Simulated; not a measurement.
ZnSnP2 (ordering on zincblende): gap against strain (isotropic on every length)

ZnSnP2, ordered on the zincblende lattice (R3m) with 4 atoms a cell, relaxed with r2SCAN, then strained (isotropic on every length; changes of length per length, axes as in the cell below) with the atoms relaxed again within the symmetry that is left. It is trigonal, R3m (No. 160); conventional cell a = 4.002 Å, c = 19.589 Å, 22.64 Å³ an atom. Zn has 4 P at 2.36–2.48 Å; Sn has 4 P at 2.46–2.57 Å; P has 3 Zn at 2.36 Å and 1 Sn at 2.46 Å; P has 1 Zn at 2.48 Å and 3 Sn at 2.57 Å. No spin polarisation. The prototype was imposed, so other structures may be more stable.

```
CELL_PARAMETERS angstrom
2.00094 1.15524 6.52963
-2.00094 1.15524 6.52963
0.00000 -2.31048 6.52963
ATOMIC_POSITIONS crystal
Zn 0.00884 0.00884 0.00884
Sn 0.49215 0.49215 0.49215
P 0.36666 0.36666 0.36666
P 0.88235 0.88235 0.88235
```

Gaps are the least over each mesh (HSE06 6×6×6 when unstrained) and the special points, which keep their unstrained names.

```tsv
strain (%)	gap, HSE06 (eV)	edges, HSE06
-5.0	0.758	Γ → F
-2.0	0.771	Γ → F
-0.5	0.582	Γ
0.0	0.515	Γ
+1.0	0.380	Γ
```

With HSE06 the edges change from Γ → F (indirect) to Γ (direct) between -2.0 and -0.5 %.

No spin-orbit coupling is included; it can move band edges with weight on the heavy atoms by tenths of an eV.

Time and hardware: 5 timed runs behind this (HSE06 single point; inputs of 4 atoms) needed 6 to 12 min of wall time each (median 7.4 min), on 2 to 4 threads of AMD EPYC 7571 or Arm Neoverse N1. Launch command of the longest: `dft run input.yaml --threads 2 --pin off --max-ram 2211MiB --backend cpu --events-out ev --progress --plain --runs-dir out`. The hosts were shared with other jobs. The program was a development build.
